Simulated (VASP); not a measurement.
# Pm: equation of state

Pm, Fm-3m (no. 225), 1 atom in the cell. PBE; PAW potentials Pm (PBE set).

What the run is for: equation of state; Volumes (times the given one): 0.91, 0.94, 0.97, 1, 1.03, 1.06, 1.09.

## Input

INCAR:
```
SYSTEM = Pm
ALGO = Normal ; EDIFF = 1E-7
ENCUT = 710 ; GGA = PE
GGA_COMPAT = .False. ; ISIF = 2
ISMEAR = 0 ; ISPIN = 2
KPAR = 8 ; LASPH = .True.
LCHARG = .False. ; LMAXMIX = 6
LORBIT = 11 ; LREAL = .False.
LWAVE = .False. ; MAGMOM = 4
NELM = 200 ; NSW = 0
PREC = Accurate ; SIGMA = 0.04
```

KPOINTS:
```
Automatic mesh
0
Gamma
  15 15 15
  0 0 0
```

POSCAR.step1:
```
Pm
1.0
    0.0000000000      2.5042000480      2.5042000480
    2.5042000480      0.0000000000      2.5042000480
    2.5042000480      2.5042000480      0.0000000000
Pm
1
Direct
    0.0000000000      0.0000000000      0.0000000000
```

POSCAR.step2:
```
Pm
1.0
    0.0000000000      2.5314217464      2.5314217464
    2.5314217464      0.0000000000      2.5314217464
    2.5314217464      2.5314217464      0.0000000000
Pm
1
Direct
    0.0000000000      0.0000000000      0.0000000000
```

POSCAR.step3:
```
Pm
1.0
    0.0000000000      2.5580702494      2.5580702494
    2.5580702494      0.0000000000      2.5580702494
    2.5580702494      2.5580702494      0.0000000000
Pm
1
Direct
    0.0000000000      0.0000000000      0.0000000000
```

POSCAR.step4:
```
Pm
1.0
    0.0000000000      2.5841748100      2.5841748100
    2.5841748100      0.0000000000      2.5841748100
    2.5841748100      2.5841748100      0.0000000000
Pm
1
Direct
    0.0000000000      0.0000000000      0.0000000000
```

POSCAR.step5:
```
Pm
1.0
    0.0000000000      2.6097623633      2.6097623633
    2.6097623633      0.0000000000      2.6097623633
    2.6097623633      2.6097623633      0.0000000000
Pm
1
Direct
    0.0000000000      0.0000000000      0.0000000000
```

POSCAR.step6:
```
Pm
1.0
    0.0000000000      2.6348577717      2.6348577717
    2.6348577717      0.0000000000      2.6348577717
    2.6348577717      2.6348577717      0.0000000000
Pm
1
Direct
    0.0000000000      0.0000000000      0.0000000000
```

POSCAR.step7:
```
Pm
1.0
    0.0000000000      2.6594840380      2.6594840380
    2.6594840380      0.0000000000      2.6594840380
    2.6594840380      2.6594840380      0.0000000000
Pm
1
Direct
    0.0000000000      0.0000000000      0.0000000000
```

Commands (each step's output is kept before the next begins):
```
cat potpaw_PBE.64/Pm/POTCAR > POTCAR
cp POSCAR.step1 POSCAR
mpirun -np 8 vasp_std > vasp.out
cp POSCAR.step2 POSCAR
mpirun -np 8 vasp_std > vasp.out
cp POSCAR.step3 POSCAR
mpirun -np 8 vasp_std > vasp.out
cp POSCAR.step4 POSCAR
mpirun -np 8 vasp_std > vasp.out
cp POSCAR.step5 POSCAR
mpirun -np 8 vasp_std > vasp.out
cp POSCAR.step6 POSCAR
mpirun -np 8 vasp_std > vasp.out
cp POSCAR.step7 POSCAR
mpirun -np 8 vasp_std > vasp.out
```

## Result

- Equilibrium volume (A^3/atom): 36.073
- Bulk modulus (GPa): 22.2
- Pressure derivative of the modulus: 1.7
- Volume at zero printed pressure (A^3/atom): 35.890

Energy over volume:

| Volume (A^3/atom) | Energy (eV/atom) | Pressure (GPa) |
|---|---|---|
| 31.4078 | -7.67748 | 3.27 |
| 32.4432 | -7.69653 | 2.40 |
| 33.4786 | -7.71038 | 1.67 |
| 34.5140 | -7.71945 | 0.88 |
| 35.5495 | -7.72364 | 0.20 |
| 36.5849 | -7.72362 | -0.40 |
| 37.6203 | -7.71980 | -0.91 |

The printed pressure crosses zero at 35.890 A^3/atom, -0.5 % from the minimum of the energy, by the basis-set error of the stress or by the fit.

VASP 6.6.1 took 526 s on 8 cores (AMD EPYC 7R43 (Zen 3)), a shared host.
